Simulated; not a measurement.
Computed with DFT PBE, scalar-relativistic, plane waves, PAW. Settings: cutoff 420 eV, Γ-centred meshes spaced at most about 0.3 Å⁻¹, and about 0.25 Å⁻¹ or finer for metals (2π included), Gaussian smearing. Cells run with spin keep no moment; the others have no spin polarisation.

All energies are static (0 K, no zero-point motion).

Two relaxed structures of Ti2PdS2:

A.

```xyz
5
Lattice="-1.6411 1.6411 7.1746 1.6411 -1.6411 7.1746 1.6411 1.6411 -7.1746" Properties=species:S:1:pos:R:3 pbc="T T T"
Ti    0.0000    0.0000    8.8944
Ti    0.0000    0.0000    5.4547
Pd    0.0000    0.0000    0.0000
S     0.0000    0.0000    2.5307
S     0.0000    0.0000   11.8184
```

B.

```xyz
5
Lattice="3.2038 0.0000 0.0000 0.0000 3.2038 0.0000 0.0000 0.0000 9.3486" Properties=species:S:1:pos:R:3 pbc="T T T"
Ti    0.0000    0.0000    7.6389
Ti    0.0000    0.0000    1.7097
Pd    1.6019    1.6019    0.0000
S     1.6019    1.6019    6.6716
S     1.6019    1.6019    2.6770
```

Question: Which is lower in energy, and by how much?

Answer: A is lower, by 31 meV/atom. A has space group I4/mmm (No. 139), 15.5 Å³/atom and no gap on its mesh; B has space group P4/mmm (No. 123), 19.2 Å³/atom and no gap. Counting S atoms around Pd and Ti (those within 1.25 times the shortest such distance or 1.15 times the sum of covalent radii; a plus sign parts nearer from farther groups), A has Ti 4+1, Pd 2 and B has Ti 4, Pd 2. In A, Ti is surrounded by 4 S at 2.46 Å, 4 Pd at 2.89 Å and 1 S at 2.92 Å; Pd has 2 S at 2.53 Å, 8 Ti at 2.89 Å and 4 Pd at 3.28 Å; around S lie 4 Ti at 2.46 Å and 1 Pd at 2.53 Å. In B, Ti has 4 S at 2.46 Å and 4 Pd at 2.84 Å; Pd has 2 S at 2.68 Å, 8 Ti at 2.84 Å and 4 Pd at 3.20 Å; around S lie 4 Ti at 2.46 Å, 1 Pd at 2.68 Å and 4 S at 3.20 Å. Both come from invented guesses.

No dispersion correction is applied, so the spacing and binding between layers, chains or molecules are poorly described (P4/mmm), and this can change margins and order among such cells. Cells relaxed within their symmetry can be saddle points.
